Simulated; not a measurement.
**How much do the gradients of FePO4 depend on the method?**

Cell: a measured structure from the Crystallography Open Database (COD) whose atoms were relaxed with PBE, the cell held.

```
Fe P O
1.0
     5.02100    0.00000    0.00000
    -2.51050    4.34831    0.00000
     0.00000    0.00000   11.22900
Fe P O
3 3 12
Direct
  0.45286 0.00000 0.33333
  0.00000 0.45286 0.66667
  0.54714 0.54714 0.00000
  0.45075 0.00000 0.83333
  0.00000 0.45075 0.16667
  0.54925 0.54925 0.50000
  0.41335 0.32500 0.39321
  0.67500 0.08835 0.72655
  0.91165 0.58665 0.05988
  0.32500 0.41335 0.60679
  0.08835 0.67500 0.27345
  0.58665 0.91165 0.94012
  0.40443 0.27018 0.87148
  0.72982 0.13425 0.20482
  0.86575 0.59557 0.53815
  0.27018 0.40443 0.12852
  0.13425 0.72982 0.79518
  0.59557 0.86575 0.46185
```

Atoms are numbered from 1 in the order listed; like atoms form one site, named after its first atom.

First run. Computed with an electronic-structure code: DFT, PBE, plane waves and PAW, scalar-relativistic, collinear spin, 420 eV cutoff, Γ-centred 6×6×2 k-points, Fermi–Dirac smearing 0.02 eV. Start moments as typed (μB): 5 5 -5 0 0 0 0 0 0 0 0 0 0 0 0 0 0 0 by atom. The program fits them to the shells of the files, so those used differ somewhat.

| site | atom | V_zz (10²¹ V/m²) | η | m (μB) |
| --- | --- | --- | --- | --- |
| Fe1 | 1 | 2.58 | 0.22 | 3.61 |
| Fe3 | 3 | 2.54 | 0.18 | -3.60 |
| P4 | 4 | -0.31 | 0.32 | 0.00 |
| P6 | 6 | -0.35 | 0.00 | 0.02 |
| O7 | 7 | 9.44 | 0.24 | 0.15 |
| O8 | 8 | 9.35 | 0.24 | 0.12 |
| O13 | 13 | 9.38 | 0.22 | -0.13 |
| O15 | 15 | 9.35 | 0.24 | 0.15 |

Second run. The same atoms and settings, except that a Hubbard term is added (U = 4.0 eV on Fe d).

(1) Given the first result, estimate the second.

Results:

(1) 

| site | atom | V_zz | η | change of V_zz | m (μB) |
| --- | --- | --- | --- | --- | --- |
| Fe1 | 1 | 3.03 | 0.32 | +0.45 | 3.77 |
| Fe3 | 3 | 3.02 | 0.29 | +0.48 | -3.76 |
| P4 | 4 | -0.32 | 0.04 | -0.01 | 0.00 |
| P6 | 6 | -0.34 | 0.12 | +0.01 | 0.02 |
| O7 | 7 | 9.72 | 0.29 | +0.28 | 0.12 |
| O8 | 8 | 9.67 | 0.29 | +0.32 | 0.10 |
| O13 | 13 | 9.68 | 0.24 | +0.30 | -0.10 |
| O15 | 15 | 9.66 | 0.25 | +0.31 | 0.12 |

The largest change of V_zz is on Fe3, from 2.54 to 3.02. In per cent, |V_zz| changes by +17 to +19 on Fe, +3 on O (all sites that start above 0.5). Where |V_zz| stays above 0.1, η moves most on P4, from 0.32 to 0.04. The absolute magnetisation of the cell goes from 14.6 to 14.8 μB. Isomer shifts (Fe against α-Fe, from the density at the nucleus and a line fitted to measured compounds for each functional; the lines scatter by about 0.1 mm/s, so smaller changes between functionals mean little): Fe1 0.46 → 0.28 mm/s; Fe3 0.46 → 0.28 mm/s.

With these PAW files V_zz is typically within 2 to 3 % of all-electron values, but misses above 10 % occur on Fe. The magnetic order is the one that the run reached from its start moments, not necessarily the measured one.
For the first run: The program didn't check the stability of this electronic state in full, so a lower one may lie near.

Of two timed runs behind this (inputs of 18 atoms), the shorter took 80 s of wall time and the longer 98 s, on 4 threads of Intel Xeon Platinum 8259CL (Skylake/Cascade Lake). Launch command: `dft run input.yaml --threads 4 --pin off --max-ram 8192MiB --backend cpu --events-out ev --progress --plain --runs-dir out`. The hosts were shared, and the program was a development build.
